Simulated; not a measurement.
Computed with an electronic-structure code, DFT PBE, scalar-relativistic, plane waves, PAW. All cells share a 420 eV cutoff and Γ-centred k meshes spaced at most about 0.3 Å⁻¹ (about 0.25 or finer for metals, 2π included). No spin polarisation.

Temperature and zero-point effects are left out.

Task: Order these relaxed structures of BaHf3H2 by energy, lowest first, with the energy over the lowest of them.
1. Space group Cmmm (No. 65), orthorhombic, a = 3.202 Å, b = 16.948 Å, c = 5.630 Å. Ba has 4 H at 3.08 Å, 2 Ba at 3.20 Å, 4 Hf at 3.24 Å and 4 Hf at 3.46 Å; around Hf on a site of symmetry mmm lie 4 H at 2.02 Å, 2 Hf at 3.20 Å and 4 Ba at 3.24 Å; around Hf on a site of symmetry m2m lie 2 Hf at 2.83 Å, 2 Hf at 3.20 Å and 2 Ba at 3.46 Å; H is surrounded by 2 Hf at 2.02 Å, 1 H at 2.48 Å and 2 Ba at 3.08 Å.
2. Space group P-3m1 (No. 164), trigonal, a = 4.764 Å, c = 7.294 Å. Ba is surrounded by 6 H at 2.88 Å, 2 Hf at 3.65 Å and 6 Hf at 3.96 Å; around Hf on a site of symmetry -3m lie 6 Hf at 2.87 Å and 2 Ba at 3.65 Å; Hf on a site of symmetry 3m is surrounded by 1 H at 2.01 Å, 3 Hf at 2.87 Å, 3 Hf at 3.18 Å and 3 Ba at 3.96 Å; H has 1 Hf at 2.01 Å and 3 Ba at 2.88 Å.
3. Space group P4/mmm (No. 123), tetragonal, a = 4.336 Å, c = 6.265 Å. Around Ba lie 6 Hf at 3.07–3.13 Å, 8 H at 3.81 Å and 4 Ba at 4.34 Å; around Hf on its first site lie 4 Ba at 3.07 Å and 2 Hf at 3.13 Å; around Hf on its second site lie 4 H at 2.17 Å, 4 Hf at 3.07 Å and 2 Ba at 3.13 Å; H has 4 Hf at 2.17 Å; 1 more site not described.

Result: 2 (0 meV/atom), 3 (453 meV/atom), 1 (716 meV/atom). Counting H atoms around Ba and Hf (those within 1.25 times the shortest such distance or 1.15 times the sum of covalent radii, 1.27 where that leaves under three; the shortest distance is added where it exceeds 1.18 times the sum of covalent radii; a slash parts the counts of unlike sites): cell 2 has Ba 6, Hf 1/6 from 3.9 Å; cell 3 has Ba 8 from 3.8 Å, Hf 4/8 from 3.8 Å; cell 1 has Ba 4, Hf 4/4 from 3.7 Å. All come from invented guesses. The lowest form computed isn't among them: it has space group I4/mmm (No. 139), 17.9 Å³/atom and lies 39 meV/atom below the best shown. Even the lowest of the cells shown lies +0.29 eV/atom against the elements.

Spin–orbit coupling, which can matter for Hf, is left out. With hydrogen, zero-point motion can shift such differences by 10 meV/atom or more. Cells relaxed within their symmetry can be saddle points. Some types were kept out of the candidates beforehand, so the set may lack a known form.
